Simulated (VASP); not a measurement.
# CdO (Pm-3m) in VASP: a series of runs

Runs on CdO. Level: PBE. Tasks: relaxation of cell and atoms.

All numbers are computed with VASP 6.6.1; they aren't measurements. Logs are shortened: lines on timing, memory, paths and dates and some standing lists are left out, and cuts for length are marked.

## Step 1: Starting point

It takes space group Pm-3m (No. 221, cubic). Conventional cell: a = 2.744 Å, b = 2.744 Å, c = 2.744 Å, α = 90.00°, β = 90.00°, γ = 90.00°. Around Cd (site symmetry m-3m) lie 8 O at 2.38 Å. O (site symmetry m-3m) has 8 Cd at 2.38 Å as nearest neighbours.

The cell was built by a generator and needn't be a form met in nature.

## Step 2: Relaxation of cell and atoms, PBE, target pressure 45 GPa, at which the enthalpy is minimised

The input, INCAR:

```
SYSTEM = CdO
PREC = Accurate
ENCUT = 520
EDIFF = 1E-7
ISMEAR = 0
SIGMA = 0.1
LREAL = .False.
LASPH = .True.
NELM = 80
ALGO = Normal
ISIF = 3
LWAVE = .False.
LCHARG = .False.
GGA = PE
IBRION = 2
NSW = 80
EDIFFG = -0.002
PSTRESS = 450.0
```

The input, KPOINTS:

```
Automatic mesh
0
Gamma
  4 4 4
  0 0 0
```

The input, POSCAR:

```
CdO                                     
1.0
    2.7442893798     -0.0000000000      0.0000000000
    0.0000000000      2.7442893798      0.0000000000
   -0.0000000000      0.0000000000      2.7442893798
  Cd              O             
     1     1
Direct
     0.0000000000000000    0.0000000000000000    0.0000000000000000
     0.5000000000000000    0.5000000000000000    0.5000000000000000
```

Potentials or basis: VASP PAW PBE potentials, release 64 (Cd, O).

Run with:

```sh
cat potpaw_PBE.64/Cd/POTCAR potpaw_PBE.64/O/POTCAR > POTCAR
mpirun -np 1 vasp_std > vasp.out
```

OUTCAR:

```text
SYSTEM = CdO
   PREC = Accurate
   ENCUT = 520
   EDIFF = 1E-7
   ISMEAR = 0
   LREAL = .False.
   LASPH = .True.
   NELM = 80
   ISIF = 3
   GGA = PE
   IBRION = 2
   NSW = 80
   EDIFFG = -0.002
   PSTRESS = 450.0

 ion  position               nearest neighbor table
   1  0.000  0.000  0.000-   2 2.38   2 2.38   2 2.38   2 2.38   2 2.38   2 2.38   2 2.38   2 2.38

   2  0.500  0.500  0.500-   1 2.38   1 2.38   1 2.38   1 2.38   1 2.38   1 2.38   1 2.38   1 2.38

  LATTYP: Found a simple cubic cell.
 ALAT       =     2.7442893798

  Lattice vectors:

 A1 = (   2.7442893798,   0.0000000000,   0.0000000000)
 A2 = (   0.0000000000,   2.7442893798,   0.0000000000)
 A3 = (   0.0000000000,   0.0000000000,   2.7442893798)

Analysis of symmetry for initial positions (statically):
=====================================================================
 Subroutine PRICEL returns:
 Original cell was already a primitive cell.

 Routine SETGRP: Setting up the symmetry group for a
 simple cubic supercell.

 Subroutine GETGRP returns: Found 48 space group operations
 (whereof 48 operations were pure point group operations)
 out of a pool of 48 trial point group operations.

The static configuration has the point symmetry O_h .

Analysis of symmetry for dynamics (positions and initial velocities):
=====================================================================
 Subroutine PRICEL returns:
 Original cell was already a primitive cell.

 Routine SETGRP: Setting up the symmetry group for a
 simple cubic supercell.

 Subroutine GETGRP returns: Found 48 space group operations
 (whereof 48 operations were pure point group operations)
 out of a pool of 48 trial point group operations.

The dynamic configuration has the point symmetry O_h .

 Subroutine INISYM returns: Found 48 space group operations
 (whereof 48 operations are pure point group operations),
 and found     1 'primitive' translations

----------------------------------------------------------------------------------------

                                     Primitive cell

  volume of cell :      20.6676

  direct lattice vectors                    reciprocal lattice vectors
     2.744289380  0.000000000  0.000000000     0.364393058  0.000000000  0.000000000
     0.000000000  2.744289380  0.000000000     0.000000000  0.364393058  0.000000000
     0.000000000  0.000000000  2.744289380     0.000000000  0.000000000  0.364393058

  length of vectors
     2.744289380  2.744289380  2.744289380     0.364393058  0.364393058  0.364393058

  position of ions in fractional coordinates (direct lattice)
     0.000000000  0.000000000  0.000000000
     0.500000000  0.500000000  0.500000000

  ion indices of the primitive-cell ions
   primitive index   ion index
                 1           1
                 2           2

----------------------------------------------------------------------------------------

 KPOINTS: Automatic mesh

Automatic generation of k-mesh.
 Grid dimensions read from file:
 generate k-points for:    4    4    4

 Generating k-lattice:

  Cartesian coordinates                     Fractional coordinates (reciprocal lattice)
     0.091098265  0.000000000  0.000000000     0.250000000  0.000000000  0.000000000
     0.000000000  0.091098265  0.000000000     0.000000000  0.250000000  0.000000000
     0.000000000  0.000000000  0.091098265     0.000000000  0.000000000  0.250000000

  Length of vectors
     0.091098265  0.091098265  0.091098265

  Shift w.r.t. Gamma in fractional coordinates (k-lattice)
     0.000000000  0.000000000  0.000000000

 Subroutine IBZKPT returns following result:
 ===========================================

 Found     10 irreducible k-points:

 Following reciprocal coordinates:
            Coordinates               Weight
  0.000000  0.000000  0.000000      1.000000
  0.250000  0.000000  0.000000      6.000000
  0.500000  0.000000  0.000000      3.000000
  0.250000  0.250000  0.000000     12.000000
  0.500000  0.250000  0.000000     12.000000
  0.500000  0.500000  0.000000      3.000000
  0.250000  0.250000  0.250000      8.000000
  0.500000  0.250000  0.250000     12.000000
  0.500000  0.500000  0.250000      6.000000
  0.500000  0.500000  0.500000      1.000000
   k-points           NKPTS =     10   k-points in BZ     NKDIM =     10   number of bands    NBANDS=     13
   number of dos      NEDOS =    301   number of ions     NIONS =      2
   total plane-waves  NPLWV =   8000
   dimension x,y,z NGX =    20 NGY =   20 NGZ =   20
   dimension x,y,z NGXF=    40 NGYF=   40 NGZF=   40
   ions per type =               1   1
   NGX,Y,Z   is equivalent  to a cutoff of  12.12, 12.12, 12.12 a.u.
   NGXF,Y,Z  is equivalent  to a cutoff of  24.23, 24.23, 24.23 a.u.
 SYSTEM =  CdO
   PREC   = accura    normal or accurate (medium, high low for compatibility)
   ISTART =      0    job   : 0-new  1-cont  2-samecut
   ICHARG =      2    charge: 1-file 2-atom 10-const
   ISPIN  =      1    spin polarized calculation?
   LNONCOLLINEAR =      F non collinear calculations
   LSORBIT =      F    spin-orbit coupling
   LASPH  =      T    aspherical Exc in radial PAW
   ENCUT  =  520.0 eV  38.22 Ry    6.18 a.u.   5.10  5.10  5.10*2*pi/ulx,y,z
   NELM   =     80;   NELMIN=  2; NELMDL= -5     # of ELM steps
   EDIFF  = 0.1E-06   stopping-criterion for ELM
   LREAL  =      F    real-space projection
   EDIFFG = -.2E-02   stopping-criterion for IOM
   NSW    =     80    number of steps for IOM
   IBRION =      2    ionic relax: 0-MD 1-quasi-New 2-CG
   NFREE  =      1    steps in history (QN), initial steepest desc. (CG)
   ISIF   =      3    stress and relaxation
   ISYM   =      2    0-nonsym 1-usesym 2-fastsym
   POTIM  = 0.5000    time-step for ionic-motion
   TEBEG  =    0.0;   TEEND  =   0.0 temperature during run
   PSTRESS=  450.0 pullay stress
   NELECT =      18.0000    total number of electrons
   NUPDOWN=      -1.0000    fix difference up-down
   EMIN   =  10.00;   EMAX   =-10.00  energy-range for DOS
   EFERMI =   0.00;   METHOD = LEGACY
   ISMEAR =     0;   SIGMA  =   0.10  broadening in eV -4-tet -1-fermi 0-gaus
   EFERMI_NEDOS =   21; number of points for ismear=-14 and -15
   IALGO  =     38    algorithm
   IMIX   =      4    mixing-type and parameters
     AMIX     =   0.40;   BMIX     =  1.00
     AMIX_MAG =   1.60;   BMIX_MAG =  1.00
  volume/ion in A,a.u.               =      10.33        69.74
  Fermi-wavevector in a.u.,A,eV,Ry     =   1.563396  2.954391 33.255471  2.444208
  Thomas-Fermi vector in A             =   2.666174
   LORBIT       =      0    0 simple, 1 ext, 2 COOP (PROOUT), +10 PAW based schemes
   GGA     = PE    functional components
   LHFCALC =     F    Hartree Fock is set to
   AEXX    =    0.0000 exact exchange contribution
   IVDW    =     0    specifies the selected vdW correction
   LEPSILON=     F    determine dielectric tensor
   LRPA    =     F    only Hartree local field effects (RPA)
 conjugate gradient relaxation of ions
 non-spin polarized calculation
 Gauss-broadening in eV      SIGMA  =   0.10
  energy-cutoff  :      520.00
  volume of cell :       20.67
 maximum number of plane-waves:       587
   NGX = 11   NGY = 11   NGZ = 11

--------------------------------------- Ionic step        1  -------------------------------------------

 number of electron      17.9999991 magnetization

 Free energy of the ion-electron system (eV)
  ---------------------------------------------------
  ext. energy  EPLUGINS =         0.00000000
  ---------------------------------------------------
  free energy    TOTEN  =        -6.34620923 eV

  energy without entropy =       -6.34289664  energy(sigma->0) =       -6.34455293

------------------------ aborting loop because EDIFF is reached ----------------------------------------

  FORCE on cell =-STRESS in cart. coord.  units (eV):
  Direction    XX          YY          ZZ          XY          YZ          ZX
  --------------------------------------------------------------------------------------
  -------------------------------------------------------------------------------------
  Total        5.8249421      5.8249421      5.8249421     -0.0000000      0.0000000      0.0000000
  in kB      451.5568960    451.5568960    451.5568960     -0.0000000      0.0000000      0.0000000
  external PRESSURE =       1.5568960 kB  Pullay stress =     450.0000000 kB

 VOLUME and BASIS-vectors are now :
 -----------------------------------------------------------------------------
  energy-cutoff  :      520.00
  volume of cell :       20.67
      direct lattice vectors                 reciprocal lattice vectors
     2.744289380  0.000000000  0.000000000     0.364393058  0.000000000  0.000000000
     0.000000000  2.744289380  0.000000000     0.000000000  0.364393058  0.000000000
     0.000000000  0.000000000  2.744289380     0.000000000  0.000000000  0.364393058
[... 46 lines left out ...]
  FREE ENERGIE OF THE ION-ELECTRON SYSTEM (eV)
  ---------------------------------------------------
  free  energy   TOTEN  =        -6.3546332791 eV

  energy  without entropy=       -6.3513206887  energy(sigma->0) =       -6.35297698

  enthalpy is  TOTEN    =        -0.5413342633 eV   P V=        5.8132990158

--------------------------------------- Ionic step        3  -------------------------------------------

 number of electron      17.9999991 magnetization

 Free energy of the ion-electron system (eV)
  ---------------------------------------------------
  ext. energy  EPLUGINS =         0.00000000
  ---------------------------------------------------
  free energy    TOTEN  =        -6.34888037 eV

  energy without entropy =       -6.34556778  energy(sigma->0) =       -6.34722407

 E-fermi :   4.4175     XC(G=0): -13.1806

 val. band max:        4.3490789355   @ k =   0.5000   0.0000   0.0000
 cond. band min:       6.6689526041   @ k =   0.2500   0.0000   0.0000
 fundamental gap:      2.3198736686
 Fermi energy:         4.4174859848

 k-point     1 :       0.0000    0.0000    0.0000
  band No.  band energies     occupation
      1     -14.3098      2.00000
      2      -4.6595      2.00000
      3      -4.6595      2.00000
      4      -2.3311      2.00000
      5      -2.3311      2.00000
      6      -2.3311      2.00000
      7       2.7853      2.00000
      8       2.7853      2.00000
      9       2.7853      2.00000
     10       3.4986      2.00000
     11      19.6853      0.00000
     12      19.6853      0.00000
     13      22.7760      0.00000

 k-point     2 :       0.2500    0.0000    0.0000
  band No.  band energies     occupation
      1     -13.7572      2.00000
      2      -4.5418      2.00000
      3      -4.4057      2.00000
      4      -2.9471      2.00000
      5      -2.9471      2.00000
      6      -2.2921      2.00000
      7      -0.0169      2.00000
      8       3.6051      2.00000
      9       3.6051      2.00000
     10       6.6690      0.00000
     11      15.8147      0.00000
[... 150 lines left out ...]
 POSITION                                       TOTAL-FORCE (eV/Angst)
 -----------------------------------------------------------------------------------
      0.00000      0.00000      0.00000         0.000000      0.000000      0.000000
      1.37235      1.37235      1.37235        -0.000000      0.000000      0.000000
 -----------------------------------------------------------------------------------
    total drift:                               -0.000000      0.000000      0.000000

  FREE ENERGIE OF THE ION-ELECTRON SYSTEM (eV)
  ---------------------------------------------------
  free  energy   TOTEN  =        -6.3488803664 eV

  energy  without entropy=       -6.3455677762  energy(sigma->0) =       -6.34722407

  enthalpy is  TOTEN    =        -0.5413549931 eV   P V=        5.8075253733

 reached required accuracy - stopping structural energy minimisation
```

Wall time 6 s (1 thread of AMD EPYC 7R13 (Zen 3), shared host); peak memory 0.09 GiB.

What came out:

```
Free energy                                            : -6.3489 eV
Relaxed volume                                         : 10.34 Å³/atom
Relaxed cell                                           : a = 2.745 Å, b = 2.745 Å, c = 2.745 Å, α = 90.00°, β = 90.00°, γ = 90.00°
Space group after relaxing (to 0.05 Å)                 : Pm-3m (No. 221)
Energy change on relaxing (the enthalpy is what falls) : -1.3 meV/atom
Ionic steps                                            : 3
Pressure after relaxing                                : 45.0 GPa
Band gap on the k mesh                                 : none (metal or under the smearing width)
```

The path:
| step | energy change (eV) | largest force (eV/Å) | pressure (GPa) | volume (Å³) |
| --- | --- | --- | --- | --- |
| 1 | 0.0000 | 0.0000 | 45.16 | 20.67 |
| 2 | -0.0084 | 0.0000 | 44.68 | 20.70 |
| 3 | -0.0027 | 0.0000 | 45.01 | 20.68 |

Final structure:
```cif
data_structure
_symmetry_space_group_name_H-M 'P 1'
_symmetry_Int_Tables_number 1
_cell_length_a 2.7447
_cell_length_b 2.7447
_cell_length_c 2.7447
_cell_angle_alpha 90.000
_cell_angle_beta 90.000
_cell_angle_gamma 90.000
_cell_volume 20.68
loop_
_atom_site_label
_atom_site_type_symbol
_atom_site_fract_x
_atom_site_fract_y
_atom_site_fract_z
_atom_site_occupancy
Cd1 Cd 0.00000 0.00000 0.00000 1
O1 O 0.50000 0.50000 0.50000 1
```

Caveat: the k mesh is coarse (spacing up to 0.57 Å⁻¹), so the values aren't converged; the cell is relaxed towards a set pressure, so the enthalpy falls and the energy may rise.

## Step 3: Relaxation of cell and atoms, PBE, target pressure 112.5 GPa, at which the enthalpy is minimised

This run uses another cell than the first one, of 9.56 Å³/atom, 0.925 times its volume.

INCAR, as its differences from that of step 2:

```diff
@@ -17,2 +17,2 @@
 EDIFFG = -0.002
-PSTRESS = 450.0
+PSTRESS = 1125.0
```

KPOINTS is that of step 2.

The input, POSCAR:

```
CdO                                     
1.0
    2.6741617415      0.0000000000      0.0000000000
    0.0000000000      2.6741617415      0.0000000000
    0.0000000000      0.0000000000      2.6741617415
  Cd              O             
     1     1
Direct
     0.0000000000000000    0.0000000000000000    0.0000000000000000
     0.5000000000000000    0.5000000000000000    0.5000000000000000
```

Potentials or basis: VASP PAW PBE potentials, release 64 (Cd, O).

Run with:

```sh
cat potpaw_PBE.64/Cd/POTCAR potpaw_PBE.64/O/POTCAR > POTCAR
mpirun -np 1 vasp_std > vasp.out
```

Wall time 17 s (1 thread of AMD EPYC 7R13 (Zen 3), shared host); peak memory 0.1 GiB.

Results (log left out):

```
Free energy                                            : -4.9935 eV
Relaxed volume                                         : 8.89 Å³/atom
Relaxed cell                                           : a = 2.610 Å, b = 2.610 Å, c = 2.610 Å, α = 90.00°, β = 90.00°, γ = 90.00°
Space group after relaxing (to 0.05 Å)                 : Pm-3m (No. 221)
Energy change on relaxing (the enthalpy is what falls) : +390.6 meV/atom
Ionic steps                                            : 10
Pressure after relaxing                                : 112.5 GPa
Band gap on the k mesh                                 : none (metal or under the smearing width)
```

Step by step:
| step | energy change (eV) | largest force (eV/Å) | pressure (GPa) | volume (Å³) |
| --- | --- | --- | --- | --- |
| 1 | 0.0000 | 0.0000 | 75.00 | 19.12 |
| 2 | 6.4834 | 0.0000 | 377.95 | 13.57 |
| 3 | 0.6966 | 0.0000 | 108.60 | 17.90 |
| 4 | 0.7580 | 0.0000 | 111.49 | 17.81 |
| 5 | 0.7798 | 0.0000 | 112.44 | 17.78 |
| 6 | 0.7983 | 0.0000 | 113.27 | 17.75 |
| 7 | 0.7335 | 0.0000 | 110.31 | 17.84 |
| 8 | 0.7818 | 0.0000 | 112.55 | 17.77 |
| 9 | 0.7807 | 0.0000 | 112.46 | 17.77 |
| 10 | 0.7811 | 0.0000 | 112.48 | 17.77 |

Final structure:
```
Cd O
1.0
     2.60968    0.00000    0.00000
     0.00000    2.60968    0.00000
     0.00000    0.00000    2.60968
Cd O
1 1
Direct
  0.00000 0.00000 0.00000
  0.50000 0.50000 0.50000
```

Levels at points of the mesh, in eV from the Fermi level:
```csv
k point,band 6,band 7,band 8,band 9,band 10,band 11,band 12,band 13
"(0.00, 0.00, 0.00)",-6.88,-2.22,-2.22,-2.22,-0.09,16.23,16.23,20.58
"(0.50, 0.00, 0.00)",-6.77,-4.79,-0.07,-0.07,5.88,8.27,14.89,17.48
"(0.50, 0.50, 0.00)",-6.23,-6.23,-6.08,-1.15,5.00,11.38,11.38,17.54
"(0.50, 0.50, 0.50)",-6.02,-0.74,-0.74,-0.74,6.15,6.15,6.15,14.46
```

Caveat: the k mesh is coarse (spacing up to 0.59 Å⁻¹), so the values aren't converged; the cell is relaxed towards a set pressure, so the enthalpy falls and the energy may rise.

## Step 4: Relaxation of cell and atoms, PBE, target pressure 112.5 GPa, at which the enthalpy is minimised

This run uses another cell than the first one, of 8.89 Å³/atom, 0.860 times its volume.

INCAR is that of step 3.

KPOINTS is that of step 3.

The input, POSCAR:

```
CdO                                     
1.0
    2.6096841679      0.0000000000      0.0000000000
   -0.0000000000      2.6096841679      0.0000000000
   -0.0000000000     -0.0000000000      2.6096841679
  Cd              O             
     1     1
Direct
     0.0000000000000000    0.0000000000000000    0.0000000000000000
     0.5000000000000000    0.5000000000000000    0.5000000000000000
```

Run with:

```sh
cat potpaw_PBE.64/Cd/POTCAR potpaw_PBE.64/O/POTCAR > POTCAR
mpirun -np 1 vasp_std > vasp.out
```

It took 6 s on 1 thread of AMD EPYC 7R13 (Zen 3), shared host; peak memory 0.09 GiB.

The run converged. Its results:

| Quantity | Value |
| --- | --- |
| Free energy | -4.9929 eV |
| Relaxed volume | 8.89 Å³/atom |
| Relaxed cell | a = 2.610 Å, b = 2.610 Å, c = 2.610 Å, α = 90.00°, β = 90.00°, γ = 90.00° |
| Space group after relaxing (to 0.05 Å) | Pm-3m (No. 221) |
| Energy change on relaxing (the enthalpy is what falls) | -0.8 meV/atom |
| Ionic steps | 3 |
| Pressure after relaxing | 112.5 GPa |
| Band gap on the k mesh | none (metal or under the smearing width) |

Step by step:
| step | energy change (eV) | largest force (eV/Å) | pressure (GPa) | volume (Å³) |
| --- | --- | --- | --- | --- |
| 1 | 0.0000 | 0.0000 | 112.59 | 17.77 |
| 2 | -0.0087 | 0.0000 | 112.17 | 17.79 |
| 3 | -0.0017 | 0.0000 | 112.51 | 17.78 |

Final structure:
```xyz
2
Lattice="2.6098 0.0000 0.0000 0.0000 2.6098 0.0000 0.0000 0.0000 2.6098" Properties=species:S:1:pos:R:3 pbc="T T T"
Cd    0.0000    0.0000    0.0000
O     1.3049    1.3049    1.3049
```

Levels at points of the mesh, in eV from the Fermi level:
| k point | band 6 | band 7 | band 8 | band 9 | band 10 | band 11 | band 12 | band 13 |
| --- | --- | --- | --- | --- | --- | --- | --- | --- |
| (0.00, 0.00, 0.00) | -6.88 | -2.22 | -2.22 | -2.22 | -0.09 | 16.23 | 16.23 | 20.58 |
| (0.50, 0.00, 0.00) | -6.77 | -4.79 | -0.07 | -0.07 | 5.88 | 8.26 | 14.89 | 17.47 |
| (0.50, 0.50, 0.00) | -6.22 | -6.22 | -6.08 | -1.15 | 5.00 | 11.38 | 11.38 | 17.54 |
| (0.50, 0.50, 0.50) | -6.02 | -0.74 | -0.74 | -0.74 | 6.14 | 6.14 | 6.14 | 14.46 |

Caveat: the k mesh is coarse (spacing up to 0.60 Å⁻¹), so the values aren't converged; the cell is relaxed towards a set pressure, so the enthalpy falls and the energy may rise.

[end of part 1 of 2]
